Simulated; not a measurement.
input.yaml

```yaml
crystal:
  lattice:
    - [2.5669446594, 0.0, 0.0]
    - [-1.2834723297, 2.2230392851, 0.0]
    - [0.0, 0.0, 8.3014397972]
  atoms:
    - { symbol: Co, position: [0.0, 1.0, 1.0], spin: 1.703 }
    - { symbol: Co, position: [0.0, 0.0, 0.5], spin: 1.703 }
    - { symbol: Co, position: [0.3333333333, 0.6666666667, 0.25], spin: 1.72 }
    - { symbol: Co, position: [0.6666666667, 0.3333333333, 0.75], spin: 1.72 }
hamiltonian:
  xc: blyp
  pseudopotentials:
    kind: paw
    paw:
      Co: "pseudopotentials/Co.paw"
basis:
  ecutwfc: 420
  fft_grid_basis: typed
kpoints:
  mp_grid: { grid: [16, 16, 5], shift: [0, 0, 0] }
magnetization:
  spin_polarized: true
scf:
  occupations: { method: fermi_dirac, width: 0.05 }
  lower_state_search: "off"
output:
  stress: true
  write_density: true
  write_potential: true
  elf: true
  volumetric_format: npy
```

Output

```
Engine: dft, aarch64-unknown-linux-gnu
Pseudopotentials: kind: paw
Pseudopotential: Co, paw, valence charge 17, recommended cutoff 420 eV (normal) 
Functional definition: BLYP
  parameter beta = 0.0042
  parameter a = 0.04918
  parameter b = 0.132
  parameter c = 0.2533
  parameter d = 0.349
  exchange = b88_x(beta = beta)
  correlation = lyp_c(a = a, b = b, c = c, d = d)
Crystal: 4 atoms, lattice volume = 47.371 Å³
Basis set: ecut = 420 eV, 957 PW (Γ), exchange–correlation on 36×36×120 points (8 copies of the dense FFT grid, shifted against one another)
Bands: 45, of which v1, the nominal top of the filled ones, is band 34 counted from 1 (33 counted from 0)
Symmetry: 24 space group operations
Space group: P63/mmc (ITA 194), of the structure as read, at distance tolerance 3.6e-5 Å
Magnetic group: BNS 194.263 (UNI 1493), of the structure as read, at distance tolerance 3.6e-5 Å
k-points: 90 of 1280
Non-local potential: Co, projectors of the file, l = 0: 3, l = 1: 2, l = 2: 3, l = 3: 1
PAW form: soft (Blöchl's): semilocal exchange-correlation on the pseudo side does not see the compensation charge
PAW frozen core: Co, regenerated for the run's functional, and the local potential with it (the file was generated under x = pbe(κ = 0.804, μ = 0.2195149727645171), c = pbe(β = 0.06672455060314922))
PAW one-centre angular grid: Co, 590 points (default); XC on 64 Gauss nodes
Initial density: superposition of atomic densities (chi_scale 0.1, normalization cell)
Starting moments: Σ|m| = 6.846 μB on 4 of 4 sites
Initial wavefunctions: pseudopotential atomic-orbital guess
Functional: x = b88, c = lyp
iter 1 solved again at ethr=9.24e-5 eV; its pass at ethr=3.10e-3 eV (dr2=6.28e-2 eV) is discarded
SCF iter   1: F=—  HF=-20536.691982 eV  |F-HF|=—  |Δ(HF+E_count)|=         —  Δρ=3.64e-2 (↑3.64e-2 ↓3.46e-2)  dr2=6.29e-2  dr2_m=5.29e-1  M=6.434 μB ∫|m|=6.626 μB  β_m=1.00  ethr=9.24e-5  ⟨swp⟩=1.9  Hψ=36252  notcnv=0
spin=Collinear: Kerker preconditioning applied to the charge; magnetization (m = ρ↑ − ρ↓) channel mixes plain (no charge-response kernel on spin).
...
SCF iter  17: F=—  HF=-20536.995271 eV  |F-HF|=—  |Δ(HF+E_count)|=   5.60e-9  Δρ=1.85e-5 (↑6.20e-6 ↓1.85e-5)  dr2=2.40e-7  dr2_m=1.86e-8  M=6.677 μB ∫|m|=7.306 μB  β_m=0.93  ethr=5.39e-10  ⟨swp⟩=2.1  Hψ=9923  notcnv=0  defer=242
SCF iter  18: F=-20536.995271 eV  HF=-20536.995271 eV  |F-HF|=9.63e-9  |Δ(HF+E_count)|=   5.22e-9  Δρ=4.83e-6 (↑1.49e-6 ↓4.83e-6)  dr2=1.15e-8  dr2_m=1.89e-9  M=6.677 μB ∫|m|=7.306 μB  ethr=1.47e-10  ⟨swp⟩=9.6  Hψ=48567  notcnv=0
SCF 1 converged in 18 iterations: F = -20536.995271 eV  dr2 = 1.15e-8
SCF converged after 18 iterations
Magnetization: 6.6768 μB (37.3384 up, 30.6616 down)
Absolute magnetization: 7.3072 μB (∫|ρ↑−ρ↓|, with the PAW one-centre terms)
Spin contamination: 0.1184 ħ² per cell (⟨S²⟩ above its minimum at these occupations)
Per-site moments (μB) at R_I (Å): [(1.731568765768922, 1.0519575410244055), (1.7315687657689214, 1.0519575410244055), (1.7501467974892426, 1.0519575410244055), (1.7501467974892424, 1.0519575410244055)]
Free energy (F): -20536.995271 eV
Harris-Foulkes:  -20536.995271 eV  (|F-HF|=9.63e-9)
Internal energy: -20536.959620 eV  (E = F + TS)
E sigma→0 (E₀):  -20536.977445 eV
Entropy (-TS):   -0.035650 eV (-8.913 meV/atom)
Fermi energy:    17.303613 eV
--- Per-component energies (eV) ---
  E_band       = -1061.119575
  E_kinetic    = 1807.970691
  E_local      = -11844.278376  (includes V_loc(G=0)·N_el)
  E_nonlocal   = 1816.606864
  E_hartree    = 4960.606929
  E_xc         = -626.504597
  E_vxc        = -805.537685  (∫ρ·V_xc dr)
  E_paw        = -6105.459716  (= ΣΔE_a)
  E_vpaw       = -1957.087620  (= ΣTr[D̂ρ^β])
  E_aug_tail   = 0.000250  (compensation charges beyond the density's cutoff)
  E_ewald      = -10545.930028
  E_core_change = 0.028361  (= ΣΔE_core)
  E_smearing   = -0.035650  (= −TS)
  E_closure    = 0.000000  (closes the sum)
  Σ components = -20536.995271   (vs F -20536.995271, Δ=0.00e0)
--- Stress (GPa, compression-positive) ---
       -6.686372       0.000000       0.000000
        0.000000      -6.686372       0.000000
        0.000000       0.000000      -6.687848
  P = ⅓ Tr σ = -6.6869 GPa (-66.869 kbar)
--- Band table (eV; the first three rows and the last of 180) ---
  k-point 0 ↑: bands = ["-78.5726", "-78.5634", "-78.5300", "-78.5208", "-42.0314", "-41.9439", "-41.8658", "-41.8122", "-41.8122", "-41.7980", "-41.7980", "-41.7894", "-41.7894", "-41.7768", "-41.7752", "-41.7752", "8.8757", "10.9860", "11.0054", "12.5048", "14.4865", "14.5177", "14.6358", "14.6358", "14.6663", "14.6663", "14.7589", "14.9051", "14.9051", "14.9657", "14.9657", "15.4583", "15.4583", "15.7526", "15.7526", "16.0465", "16.0465", "16.4025", "16.4025", "17.3454", "22.8443", "31.3071", "31.3105", "38.4376", "39.0494"]
  k-point 1 ↑: bands = ["-78.5718", "-78.5645", "-78.5289", "-78.5215", "-42.0259", "-41.9589", "-41.8507", "-41.8113", "-41.8113", "-41.8007", "-41.8007", "-41.7867", "-41.7867", "-41.7825", "-41.7760", "-41.7760", "8.9706", "10.3056", "11.6639", "12.4841", "14.5044", "14.6522", "14.6522", "14.6830", "14.6844", "14.6844", "14.7352", "14.8760", "14.8760", "14.9345", "14.9345", "15.4943", "15.4943", "15.7262", "15.7262", "16.0909", "16.0909", "16.3746", "16.3746", "16.9106", "23.4703", "29.0178", "33.6968", "38.4933", "38.9606"]
  k-point 2 ↑: bands = ["-78.5698", "-78.5670", "-78.5263", "-78.5236", "-42.0099", "-41.9858", "-41.8234", "-41.8089", "-41.8089", "-41.8051", "-41.8051", "-41.7988", "-41.7823", "-41.7823", "-41.7785", "-41.7785", "9.2514", "9.7055", "12.1506", "12.3947", "14.5819", "14.6701", "14.6945", "14.6945", "14.7189", "14.7189", "14.8299", "14.8299", "14.8652", "14.8652", "15.1861", "15.5751", "15.5751", "15.6607", "15.6607", "16.0162", "16.1912", "16.1912", "16.2974", "16.2974", "24.9628", "26.8750", "36.1226", "38.3688", "38.6503"]
  k-point 89 ↓: bands = ["-76.4047", "-76.4046", "-76.3946", "-76.3945", "-39.9186", "-39.9154", "-39.9061", "-39.8922", "-39.8689", "-39.8656", "-39.8522", "-39.8463", "-39.7938", "-39.7913", "-39.7790", "-39.7669", "14.6859", "14.7030", "14.7507", "14.7526", "14.9562", "14.9896", "15.0558", "15.0866", "15.8053", "15.8838", "15.8969", "16.0028", "17.0768", "17.0960", "17.5764", "17.6099", "18.1070", "18.1785", "18.2721", "18.2723", "21.7896", "22.0384", "23.2629", "23.3021", "23.6813", "24.0387", "25.8450", "26.2269", "27.6042"]
```

Cost: the BLYP equation of state behind this (4 atoms in its input) took 23 s of wall time on 2 threads of Arm Neoverse V1. The host was shared, so the time is rough. The program was a development build.
